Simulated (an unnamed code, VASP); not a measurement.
## C10H8: VASP beside the unnamed code

```
CELL_PARAMETERS angstrom
16.80745 0.00000 0.00000
0.00000 15.52000 0.00000
0.00000 0.00000 11.00000
ATOMIC_POSITIONS crystal
C 0.49999 0.54575 0.50000
C 0.42682 0.59149 0.50000
C 0.35365 0.54575 0.50000
C 0.35365 0.45425 0.50000
C 0.42682 0.40851 0.50000
C 0.49999 0.45425 0.50000
C 0.64635 0.54575 0.50000
C 0.57318 0.59149 0.50000
C 0.57318 0.40851 0.50000
C 0.64635 0.45425 0.50000
H 0.42682 0.66173 0.50000
H 0.29749 0.58086 0.50000
H 0.29749 0.41914 0.50000
H 0.42682 0.33827 0.50000
H 0.70251 0.58086 0.50000
H 0.57320 0.66173 0.50000
H 0.57320 0.33827 0.50000
H 0.70251 0.41914 0.50000
```

Alike in both runs: task relaxation of the atoms; functional PBE; dispersion D3(BJ); k mesh 1 × 1 × 1; no spin polarisation.

```csv
,VASP,unnamed code
version,VASP 6.6.1,unnamed code
potentials or method,"VASP PAW PBE potentials, release 64 (C, H)","scalar-relativistic, plane waves, PAW"
plane-wave cutoff (eV),520,420
occupations,"gaussian, width 0.01 eV",fixed
valence electrons in the cell,48,48
```

The unnamed code gave:

| Quantity | Value |
| --- | --- |
| gap on the k mesh at the Fermi level, each at its own relaxed structure (eV) | 3.39 |
| energy change over the relaxation (meV/atom) | -9 |

What did VASP give for the same quantities?

gap on the k mesh at the Fermi level, each at its own relaxed structure (eV): 3.38; energy change over the relaxation (meV/atom): -9.

The unnamed code warned: «near_symmetry_operation_missed_by_atoms».

Run times:

|  | VASP | unnamed code |
| --- | --- | --- |
| wall time | not given | 99 s |
| run on | 1 core | 8 threads |
| processor | Intel Xeon 6975P-C (Granite Rapids) | AMD EPYC (Zen 3) |
| launch command | `mpirun -np 1 vasp_gam > vasp.out` | `dft run input.yaml --threads 8 --pin off --max-ram 14336MiB --backend cpu --events-out ev --progress --plain --runs-dir out` |

Each run was timed once on a shared host, so it is rough. The unnamed code's time covers its whole relaxation, of 5 steps. The unnamed code was a development build. These times show the scale of the cost.
